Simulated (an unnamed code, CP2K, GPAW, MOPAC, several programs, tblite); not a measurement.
## What each method gives for Na3Bi (BiF3 type)

Na3Bi (BiF3 type), relaxed with r2SCAN in the unnamed code, was computed with several methods. It is cubic, Fm-3m (No. 225); a = 7.604 Å in the conventional setting, 27.48 Å³ an atom. Around Na lie 4 Na at 3.29 Å and 4 Bi at 3.29 Å; around Na lie 8 Na at 3.29 Å and 6 Bi at 3.80 Å; around Bi lie 14 Na at 3.29–3.80 Å. The cell comes from a prototype generator: it can be a known phase or a hypothetical one. Spin polarisation is off.

Space group Fm-3m (No. 225). a = 7.604 Å, b = 7.604 Å, c = 7.604 Å, α = 90.00°, β = 90.00°, γ = 90.00°
```tsv
atom	site	symmetry	x	y	z
Na	8c	-43m	0.2500	0.7500	0.7500
Na	4b	m-3m	0.5000	0.0000	0.0000
Bi	4a	m-3m	0.0000	0.0000	0.0000
```

Gaps and times are for a single point on this cell; volume and bulk modulus come from each method's own relaxation or energy curve at fixed shape. Times are rough, from shared hosts (Arm Neoverse V1), and each method has its own mesh and cell size. PM7 (MOPAC), GFN1-xTB (tblite), GFN2-xTB (tblite) treat a cluster of cells at its zone centre, which samples few k points: where these miss a band edge, the gap comes out too large for that reason alone. Gaps from k meshes are read at a limited set of points (mesh, symmetry points, PBE's band edges), so each method's own least gap may be somewhat smaller. xTB and the PM methods were fitted mostly to molecules, and can miss a solid's gap by electronvolts. Minimal bases can be far off for gaps. d marks a direct gap, i an indirect one (no mark: not told apart), a dash a value that wasn't computed or didn't pass its checks.

| method | kind | gap (eV) | own volume (Å³/atom) | bulk modulus (GPa) | atoms computed | processor time |
| --- | --- | --- | --- | --- | --- | --- |
| light PBE (260 eV and a coarse mesh) | light plane-wave | 0 | – | – | 4 | 0.88 s |
| PBE | semilocal | 0 | 28.47 | 19 | 4 | 3 s |
| GFN1-xTB (tblite) | tight binding | 0.19 | – | – | 128 | – |
| GFN2-xTB (tblite) | tight binding | 0 | – | – | 128 | – |
| r2SCAN | semilocal | 0.25 d | 27.48 | 21 | 4 | 8.8 s |
| PBE/SZV (CP2K) | small basis | overlap 0.60 | – | – | 4 | – |
| PBE/single zeta (GPAW) | small basis | 0 | – | – | 4 | – |
| PBE/DZVP (CP2K) | small basis | 0 | – | – | 4 | – |
| PM7 (MOPAC) | semi-empirical | 4.30 | – | – | 128 | – |

Against r2SCAN (0.25 eV) and with closed or daggered gaps left aside, the nearest gap at the points sampled is that of GFN1-xTB (tblite) (-0.06 eV) and the farthest that of PM7 (MOPAC) (+4.05 eV). r2SCAN is only a yardstick of convenience: semilocal gaps usually lie below measured ones, which GLLB-SC and hybrids aim to mend.

With PBE the bands overlap or touch, or nearly. Semilocal functionals can close a real gap, so this doesn't show a metal; small gaps of other methods may in turn close between the points read or with spin-orbit coupling, and the solid may be a semimetal.

Spin-orbit coupling is left out; in compounds of Pb, Bi, Tl or Hg it can lower a gap by up to about 1 eV, split its edges or invert the bands.
